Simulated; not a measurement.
Computed with an electronic-structure code, DFT PBE, scalar-relativistic, plane waves, PAW. Settings: cutoff 420 eV, Γ-centred meshes spaced at most about 0.3 Å⁻¹ (2π included), Gaussian smearing. No spin polarisation.

Temperature and zero-point effects are left out.

Compare these two cells of PbS, each relaxed at this level.

A.

```cif
data_structure
_symmetry_space_group_name_H-M 'Fm-3m'
_symmetry_Int_Tables_number 225
_cell_length_a 6.0099
_cell_length_b 6.0099
_cell_length_c 6.0099
_cell_angle_alpha 90.000
_cell_angle_beta 90.000
_cell_angle_gamma 90.000
_cell_volume 217.07
loop_
_atom_site_label
_atom_site_type_symbol
_atom_site_symmetry_multiplicity
_atom_site_Wyckoff_symbol
_atom_site_fract_x
_atom_site_fract_y
_atom_site_fract_z
_atom_site_occupancy
Pb1 Pb 4 a 0.00000 0.00000 0.00000 1
S1 S 4 b 0.50000 0.00000 0.00000 1
```

B.

```cif
data_structure
_symmetry_space_group_name_H-M 'C2/m'
_symmetry_Int_Tables_number 12
_cell_length_a 6.0049
_cell_length_b 6.0050
_cell_length_c 11.7375
_cell_angle_alpha 90.000
_cell_angle_beta 95.400
_cell_angle_gamma 90.000
_cell_volume 421.37
loop_
_atom_site_label
_atom_site_type_symbol
_atom_site_symmetry_multiplicity
_atom_site_Wyckoff_symbol
_atom_site_fract_x
_atom_site_fract_y
_atom_site_fract_z
_atom_site_occupancy
Pb1 Pb 4 i 0.77223 0.00000 0.62043 1
S1 S 4 i 0.27020 0.00000 0.60994 1
```

Problem. Which is lower in energy, and by how much?

Solution. A is lower, by 59 meV/atom. A has the rock salt type, space group Fm-3m (No. 225), 27.1 Å³/atom and a gap of 0.49 eV on its mesh; B has space group C2/m (No. 12), 52.7 Å³/atom and a gap of 2.07 eV. Counting S atoms around Pb (those within 1.25 times the shortest such distance or 1.15 times the sum of covalent radii; a plus sign parts nearer from farther groups; the shortest distance is added where it is long for a bond), A has Pb 6 from 3.0 Å and B has Pb 1+4. Origin: A, reached from a measured cell (COD), among other starts; B, reached from a cell as deposited in COD. Checks on A: no imaginary mode on a 2×2×1 q mesh.

Weakly bound directions are ill-defined at this level, which has no dispersion term (C2/m), and this can change margins and order among such cells. These runs have no spin–orbit coupling, which can matter for Pb. Kohn–Sham gaps at this level usually fall short of measured ones. The missing spin–orbit coupling can work the other way here.

Rock salt is favoured, as expected for PbS, but B is less a competing bulk polymorph than the same structure cut into separate slabs. Its coordinates describe (001) double layers with almost the in-plane repeat of A, divided by wide empty space. Each Pb loses one S neighbour across the cut, and the bond linking the two sheets of a slab shortens in partial compensation. This helps explain why the penalty is only 59 meV/atom despite the near doubling of volume per atom.

The wider gap of B fits confinement normal to the slabs together with the changed Pb–S coordination, which shifts the band edges of mainly S 3p and Pb 6p character. The deposited cell is probably the PbS part of a misfit layer compound, with the intervening dichalcogenide layers left out. The energy difference then reflects the cost of separating rock salt into thin slabs, and says nothing about the stability of the complete layered compound.
